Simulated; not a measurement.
Level of theory: DFT PBE, scalar-relativistic, plane waves, PAW. Settings: cutoff 420 eV, Γ-centred meshes spaced at most about 0.3 Å⁻¹ (2π included), Gaussian smearing. No spin polarisation in the final relaxations.

Temperature and zero-point effects are left out. All come from trial cells, and lower structures may exist.

**Question.** Order these relaxed structures of Li₃AlH₆ by energy, lowest first, with the energy over the lowest of them.
1.

```cif
data_structure
_symmetry_space_group_name_H-M 'Fm-3m'
_symmetry_Int_Tables_number 225
_cell_length_a 7.0402
_cell_length_b 7.0402
_cell_length_c 7.0402
_cell_angle_alpha 90.000
_cell_angle_beta 90.000
_cell_angle_gamma 90.000
_cell_volume 348.94
loop_
_atom_site_label
_atom_site_type_symbol
_atom_site_symmetry_multiplicity
_atom_site_Wyckoff_symbol
_atom_site_fract_x
_atom_site_fract_y
_atom_site_fract_z
_atom_site_occupancy
Li1 Li 8 c 0.25000 0.25000 0.75000 1
Li2 Li 4 b 0.50000 0.00000 0.00000 1
Al1 Al 4 a 0.00000 0.00000 0.00000 1
H1 H 24 e 0.24431 0.00000 0.00000 1
```

2.

```cif
data_structure
_symmetry_space_group_name_H-M 'R3:H'
_symmetry_Int_Tables_number 146
_cell_length_a 4.7784
_cell_length_b 4.7784
_cell_length_c 12.8794
_cell_angle_alpha 90.000
_cell_angle_beta 90.000
_cell_angle_gamma 120.000
_cell_volume 254.68
loop_
_atom_site_label
_atom_site_type_symbol
_atom_site_symmetry_multiplicity
_atom_site_Wyckoff_symbol
_atom_site_fract_x
_atom_site_fract_y
_atom_site_fract_z
_atom_site_occupancy
Li1 Li 3 a 0.66667 0.33333 0.03720 1
Li2 Li 3 a 0.00000 0.00000 0.21195 1
Li3 Li 3 a 0.33333 0.66667 0.15851 1
Al1 Al 3 a 0.00000 0.00000 0.00729 1
H1 H 9 b 0.00880 0.71778 0.09419 1
H2 H 9 b 0.62821 0.62245 0.26931 1
```

**Answer.** 2 (0 meV/atom), 1 (87 meV/atom). Forms: 2 R3; 1 Fm-3m. Counting H atoms around Al and Li (those within 1.25 times the shortest such distance or 1.15 times the sum of covalent radii; a plus sign parts nearer from farther groups; the shortest distance is added where it is long for a bond; a slash parts the counts of unlike sites): cell 2 has Li 3+3/6, Al 6; cell 1 has Li 6/12 from 2.5 Å, Al 6.

With hydrogen, zero-point motion can shift such differences by 10 meV/atom or more. Cells relaxed within their symmetry can be saddle points. The R3 cell of Li3AlH6 came from shaking the Fm-3m one. The part of the Crystallography Open Database at hand lists Li3AlH6 in space group No. 148, which no cell shown has. Some structure types and database cells were kept out of the candidates from the start, so a known form may be missing.

Of two of the runs behind this (PBE cell relaxation; inputs of 10 atoms), the shorter took 1.2 s of wall time and the longer 5.4 s, on 4 threads of Arm Neoverse V1. Launch command: `dft run input.yaml --threads 4 --pin off --max-ram 8192MiB --backend cpu --events-out ev --progress --plain --runs-dir out`. The hosts were shared with other jobs. The program was a development build.
